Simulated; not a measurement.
The calculation used DFT PBE, scalar-relativistic, plane waves, PAW. All cells share a 420 eV cutoff and Γ-centred k meshes spaced about 0.3 Å⁻¹ or finer (0.25 for metals, 2π included). Collinear spin where magnetic atoms keep a moment.

All energies are static (0 K, no zero-point motion).

Two relaxed structures of CrCl4:

A. (ferromagnetic moments up to 1.6 μB)

```xyz
5
Lattice="6.0341 0.0000 0.0000 0.0000 6.0341 0.0000 0.0000 0.0000 6.0341" Properties=species:S:1:pos:R:3 pbc="T T T"
Cr    0.0000    0.0000    0.0000
Cl    1.2201    1.2201    1.2201
Cl    4.8140    4.8140    1.2201
Cl    1.2201    4.8140    4.8140
Cl    4.8140    1.2201    4.8140
```

B. (ferromagnetic moments up to 1.6 μB)

```xyz
5
Lattice="-3.8560 3.8560 3.8560 3.8560 -3.8560 3.8560 3.8560 3.8560 -3.8560" Properties=species:S:1:pos:R:3 pbc="T T T"
Cr    0.0000    0.0000    0.0000
Cl    1.2201    1.2201    1.2201
Cl   -2.6359    2.6359    2.6359
Cl    2.6359    2.6359   -2.6359
Cl    2.6359   -2.6359    2.6359
```

Question: Which would you expect to be lower, and how large is the difference?

Answer: They are level within the accuracy (1 meV/atom apart, with A the lower in these runs). A has space group P-43m (No. 215), 43.9 Å³/atom and a gap of 1.14 eV on its mesh; B has space group I-43m (No. 217), 45.9 Å³/atom and a gap of 1.24 eV. In A, Cr is surrounded by 4 Cl at 2.11 Å; around Cl lies 1 Cr at 2.11 Å. In B, Cr is surrounded by 4 Cl at 2.11 Å; around Cl lies 1 Cr at 2.11 Å. Both come from trial cells of a structure search.

No dispersion correction is applied, so the spacing and binding between layers, chains or molecules are poorly described (P-43m, I-43m), and this can change margins and order among such cells. Kohn–Sham gaps at this level usually fall short of measured ones. No Hubbard U is applied to the 3d shell of Cr. Another magnetic order may lie lower. With atoms moved at random, A and B came back.

Wall time of the runs, where recorded: PBE cell relaxation (2 runs, 5 atoms), 46 to 67 s each on one thread; PBE phonon run, 3.8 min on 3 threads. They ran on Arm Neoverse V2. Launch command of the longest: `dft run input.yaml --threads 3 --pin off --max-ram 7680MiB --backend cpu --events-out ev --progress --plain --runs-dir out`. Each time covers all that its run computed. The hosts were shared, and the program was a development build.
